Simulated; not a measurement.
The calculation used DFT PBE, scalar-relativistic, plane waves, PAW. All cells share a 420 eV cutoff and Γ-centred k meshes spaced at most about 0.3 Å⁻¹ (about 0.25 or finer for metals, 2π included). Spin is collinear.

Each guess is relaxed in cell and atoms at zero pressure, on a coarse mesh first where it starts far from rest and then on a converged one. The steps can't lower the symmetry of the start, but it can rise. Energies are static (0 K, no zero-point motion).

Two unrelaxed guesses for CoAuC4N4:

Guess 1. (collinear spin from parallel moments)

Space group P-43m (No. 215). a = 5.883 Å, b = 5.883 Å, c = 5.883 Å, α = 90.00°, β = 90.00°, γ = 90.00°
```json
{"atom": "Co", "site": "1b", "symmetry": "-43m", "x": "0.5000", "y": "0.5000", "z": "0.5000"}
{"atom": "C", "site": "4e", "symmetry": ".3m", "x": "0.1881", "y": "0.1881", "z": "0.1881"}
{"atom": "Au", "site": "1a", "symmetry": "-43m", "x": "0.0000", "y": "0.0000", "z": "0.0000"}
{"atom": "N", "site": "4e", "symmetry": ".3m", "x": "0.3030", "y": "0.3030", "z": "0.3030"}
```

Guess 2. (collinear spin from parallel moments)

Space group P-43m (No. 215). a = 5.883 Å, b = 5.883 Å, c = 5.883 Å, α = 90.00°, β = 90.00°, γ = 90.00°
```tsv
atom	site	symmetry	x	y	z
Co	1a	-43m	0.0000	0.0000	0.0000
C	4e	.3m	0.1881	0.1881	0.1881
Au	1b	-43m	0.5000	0.5000	0.5000
N	4e	.3m	0.3030	0.3030	0.3030
```

**Question.** Do they relax into the same structure? If not, which is lower?

**Answer.** No. Guess 1 ends lower, by 120 meV/atom. Guess 1: P-43m at 20.4 Å³/atom → P-43m at 21.0 Å³/atom; Guess 2: P-43m at 20.4 Å³/atom → P-43m at 21.7 Å³/atom. The shortest distance is 1.17 Å (C–N) in the end of guess 1 and 1.17 Å (C–N) in the end of guess 2. End of guess 1. Conventional cell: a = 5.943 Å. Around Co lie 4 N at 1.89 Å; C is surrounded by 1 N at 1.17 Å and 1 Au at 2.08 Å; Au is surrounded by 4 C at 2.08 Å; around N lie 1 C at 1.17 Å and 1 Co at 1.89 Å. End of guess 2. Conventional cell: a = 6.009 Å. Around Co lie 4 C at 1.89 Å; C is surrounded by 1 N at 1.17 Å and 1 Co at 1.89 Å; Au has 4 N at 2.14 Å; N is surrounded by 1 C at 1.17 Å and 1 Au at 2.14 Å.

Ends held by symmetry can be saddle points. Even the lowest of the cells shown lies +0.65 eV/atom against the elements. Spin–orbit coupling, which can matter for Au, is left out. In such compounds of Co a zero gap at this level may well be an artefact, since no Hubbard U is applied. The magnetic state reached may not be the lowest. Some types were kept out of the candidates beforehand, so the set may lack a known form.
